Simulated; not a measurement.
This run works on a generated trial structure, not on a known crystal.

Input and command of a plane-wave DFT calculation:

```yaml
crystal:
  lattice:
    - [3.99985633, 0.0, 0.0]
    - [0.0, 3.99985633, 0.0]
    - [0.0, 0.0, 11.31330213]
  atoms:
    - { symbol: Zn, position: [0.5, 0.5, 0.75] }
    - { symbol: Zn, position: [0.0, 0.0, 0.5] }
    - { symbol: Zn, position: [0.5, 0.5, 0.25] }
    - { symbol: Cd, position: [0.0, 0.0, 0.0] }
    - { symbol: Se, position: [0.5, 0.0, 0.875] }
    - { symbol: Se, position: [0.0, 0.5, 0.625] }
    - { symbol: Se, position: [0.5, 0.0, 0.375] }
    - { symbol: Se, position: [0.0, 0.5, 0.125] }
basis:
  ecutwfc: 420
kpoints:
  mp_grid: { grid: [4, 4, 2] }
hamiltonian:
  xc: pbe
scf:
  occupations: { method: gaussian, width: 0.1 }
  lower_state_search: "off"
output:
  forces: true
  stress: true
  eigenvalues: true
relax:
  adjacent_minimum: "off"
  f_tol: 0.04
  max_steps: 70
  cell: { stress_tol: 0.4 }
```

```bash
dft run input.yaml --threads 1 --pin off --max-ram 2560MiB --backend cpu --events-out ev --progress --plain --runs-dir out
```

Processor: Arm Neoverse V2, 1 thread, on a host shared with other jobs.

Question: Estimate time, memory and problem size.

Answer: About 61 s, peak memory 0.49 GiB. It solves 72 bands at 12 k points (after reduction by symmetry) with about 3887 plane waves (on the last cell), in 29 SCF iterations over 4 ionic steps.
